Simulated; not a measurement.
input.yaml

```yaml
crystal:
  lattice:
    - [-1.3802885588, 1.3802885588, 1.3802885588]
    - [1.3802885588, -1.3802885588, 1.3802885588]
    - [1.3802885588, 1.3802885588, -1.3802885588]
  atoms:
    - { symbol: Mn, position: [0.0, 0.0, 0.0] }
hamiltonian:
  xc: r2scan
  pseudopotentials:
    kind: paw
    paw:
      Mn: "pseudopotentials/Mn.paw"
basis:
  ecutwfc: 500
  fft_grid_basis: typed
kpoints:
  mp_grid: { grid: [26, 26, 26], shift: [0, 0, 0] }
magnetization:
  spin_polarized: false
scf:
  occupations: { method: fermi_dirac, width: 0.1 }
```

Terminal output

```
Engine: dft, x86_64-unknown-linux-gnu
Pseudopotentials: kind: paw
Pseudopotential: Mn, paw, valence charge 15, recommended cutoff 500 eV (meta_gga) 
Functional definition: r2SCAN
  parameter k0 = 0.174
  parameter k1 = 0.065
  parameter a1 = 4.9479
  exchange = r2scan_x(k0 = k0, k1 = k1, a1 = a1)
  correlation = r2scan_c
Crystal: 1 atoms, lattice volume = 10.519 Å³
Basis set: ecut = 500 eV, 249 PW (Γ), exchange–correlation on 72×72×72 points (64 copies of the dense FFT grid, shifted against one another)
Bands: 12, of which v1, the nominal top of the filled ones, is band 8 counted from 1 (7 counted from 0)
Symmetry: 48 space group operations
Space group: Im-3m (ITA 229), of the structure as read, at distance tolerance 2.2e-5 Å
k-points: 511 of 17576
Non-local potential: Mn, projectors of the file, l = 0: 3, l = 1: 2, l = 2: 3, l = 3: 1
PAW form: soft (Blöchl's): semilocal exchange-correlation on the pseudo side does not see the compensation charge
PAW frozen core: Mn, regenerated for the run's functional (the file was generated under x = pbe(κ = 0.804, μ = 0.2195149727645171), c = pbe(β = 0.06672455060314922))
PAW one-centre angular grid: Mn, 590 points (default); XC on 160 Gauss nodes
Initial density: superposition of atomic densities (neutral atoms: chi_scale 0, normalization atom), corrected by the library's trained network
Initial wavefunctions: pseudopotential atomic-orbital guess
Functional: x = r2scan, c = r2scan; τ floored in thin density (d = 2e-4 eV/Å³)
SCF iter   1: F=—  HF=-3903.412974 eV  |F-HF|=—  |Δ(HF+E_count)|=         —  Δρ=2.27e-2  dr2=3.10e-2  dr2_τ=4.88e-2  ethr=1.77e-3  ⟨swp⟩=4.5  Hψ=29622  notcnv=0
SCF iter   2: F=—  HF=-3903.455752 eV  |F-HF|=—  |Δ(HF+E_count)|=   4.28e-2  Δρ=1.84e-2  dr2=2.00e-2  dr2_τ=2.65e-4  ethr=2.07e-4  ⟨swp⟩=2.6  Hψ=15416  notcnv=0
SCF iter   3: F=—  HF=-3903.450822 eV  |F-HF|=—  |Δ(HF+E_count)|=   4.93e-3  Δρ=5.46e-3  dr2=4.85e-4  dr2_τ=6.46e-5  ethr=1.34e-4  ⟨swp⟩=2.3  Hψ=10042  notcnv=0
SCF iter   4: F=—  HF=-3903.451507 eV  |F-HF|=—  |Δ(HF+E_count)|=   6.85e-4  Δρ=2.10e-3  dr2=2.41e-4  dr2_τ=5.45e-6  ethr=3.23e-6  ⟨swp⟩=2.1  Hψ=9603  notcnv=0
SCF iter   5: F=—  HF=-3903.451506 eV  |F-HF|=—  |Δ(HF+E_count)|=   7.73e-7  Δρ=6.45e-4  dr2=2.44e-5  dr2_τ=5.15e-7  ethr=1.60e-6  ⟨swp⟩=1.8  Hψ=7644  notcnv=0
SCF iter   6: F=—  HF=-3903.451505 eV  |F-HF|=—  |Δ(HF+E_count)|=   1.12e-6  Δρ=1.88e-5  dr2=1.42e-8  dr2_τ=1.14e-8  ethr=6.67e-10  ⟨swp⟩=2.4  Hψ=20048  notcnv=0
SCF iter   7: F=-3903.451505 eV  HF=-3903.451505 eV  |F-HF|=1.65e-10  |Δ(HF+E_count)|=   1.52e-8  Δρ=2.14e-6  dr2=1.60e-10  dr2_τ=2.68e-11  ethr=9.50e-11  ⟨swp⟩=1.1  Hψ=17603  notcnv=0
SCF 1 converged in 7 iterations: F = -3903.451505 eV  dr2 = 1.60e-10
SCF converged after 7 iterations
Free energy (F): -3903.451505 eV
Harris-Foulkes:  -3903.451505 eV  (|F-HF|=1.65e-10)
Internal energy: -3903.392010 eV  (E = F + TS)
E sigma→0 (E₀):  -3903.421757 eV
Entropy (-TS):   -0.059495 eV (-59.495 meV/atom)
Fermi energy:    21.119605 eV
--- Per-component energies (eV) ---
  E_band       = -170.210401
  E_kinetic    = 308.706058
  E_local      = -1536.327105  (includes V_loc(G=0)·N_el)
  E_nonlocal   = 236.975414
  E_hartree    = 640.561626
  E_xc         = -112.136069
  E_vxc        = -165.319581  (∫ρ·V_xc dr)
  E_paw        = -1305.316217  (= ΣΔE_a)
  E_vpaw       = -306.722911  (= ΣTr[D̂ρ^β])
  E_aug_tail   = -0.000004  (compensation charges beyond the density's cutoff)
  E_vtau       = 11.354179  (kinetic-family band-sum trace: ∫τ·v_τ [+ j·A + Jᵃ·Aᵃ] dr)
  E_ewald      = -2135.572669
  E_core_change = -0.283043  (= ΣΔE_core)
  E_smearing   = -0.059495  (= −TS)
  E_closure    = 0.000000  (closes the sum)
  Σ components = -3903.451505   (vs F -3903.451505, Δ=0.00e0)
```

Launched by

```sh
dft run input.yaml --threads 1 --pin off --max-ram 3584MiB --backend cpu --events-out ev --progress --plain --runs-dir out
```

On 1 thread of Intel(R) Xeon(R) Platinum 8259CL CPU @ 2.50GHz (Skylake/Cascade Lake) (shared host) this took about 16 s of wall time and 13 s of CPU time.
